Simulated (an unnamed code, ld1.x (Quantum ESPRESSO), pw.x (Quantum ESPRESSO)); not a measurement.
From atom to crystal: RRKJ potential for germanium (Ge)

ld1.x (Quantum ESPRESSO) 7.5 input, shortened:

```
&input
   title='Ge', zed=32., rel=1, dft='PBESOL', iswitch=3,
   config='[Ar] 3d10 4s2 4p1 4d-2'
 /
 &inputp
   pseudotype=2, tm=.false., rho0=0.005, lloc=-1, rcloc=1.45,
   nlcc=.false.
 /
3
4S  1  0   2.00   0.00  1.60  1.60  0.0
4P  2  1   1.00   0.00  3.24  3.24  0.0
4D  3  2  -2.00   0.40  1.80  1.80  0.0
 &test
   configts(1)='4s2 4p1'
 /
```

Atomic tests: cutoffs needed: 21 Ry and 55 Ry (the cutoffs (Ry, on a coarse ladder) from which the occupation-weighted sum of valence levels, in a spherical-Bessel basis at the reference potential, stays within 10 and 1 mRy of its value at 400 Ry); ghost test: no extra level below or beside the all-electron valence levels (s, p, d, f tested) (spherical-Bessel basis up to 400 Ry, 20 bohr box); largest excitation error: +66 meV (all-electron minus pseudo) for 4s0 4p4, out of 7 test configurations.

Crystal test: fcc Ge in pw.x 7.5, no spin, 13³ k-points, Fermi–Dirac smearing 0.01 Ry, cutoffs 70/280 Ry. The reference is all-electron LAPW (unnamed code) with the same functional, mesh and smearing; V0 and B0 come from Birch–Murnaghan fits to the pressures at five volumes. Errors are pseudo minus all-electron; Δ is the rms difference of the E(V) curves that follow from these fits, minima aligned, over ±6 % about the mean V0. Mesh and smearing are coarse, so the numbers serve the comparison and aren't converged zero-temperature values; the lattice is a test structure that the element need not adopt.

| V (Å³/atom) | P all-electron (GPa) | P pseudo (GPa) |
| --- | --- | --- |
| 17.709 | 3.63 | 0.26 |
| 18.175 | 1.49 | -1.62 |
| 18.641 | -0.38 | -3.24 |
| 19.107 | -2.00 | -4.65 |
| 19.573 | -3.41 | -5.87 |

All-electron: a0 = 4.201 Å (V0 = 18.54 Å³/atom), B0 = 71.2 GPa.

Pseudopotential: mean pressure error (GPa): -2.89; a0 (Å): 4.142; a0 error (%): -1.41; B0 error (%): +6.0; Δ (meV/atom): 12.4. The largest radius (3.24 bohr) exceeds half the bond length (2.81 bohr), so the spheres overlap, which is one possible source of error among others. This is a poor potential for the solid. The logarithmic derivative shows an extra or strongly shifted pseudo pole above the reference energy (s near 0.47 Ry).

At the middle volume, how do free energy and pressure move when the wave cutoff is lowered (ecutrho kept at four times it)?

```
cutoff (Ry)  shift of F (meV/atom)  shift of P (GPa)
         32                 +113.6             -0.87
         42                  +44.1             -1.09
         56                   +6.8             -0.29
```

The 8 pw.x runs together took about 54 s on one core of a shared server CPU.
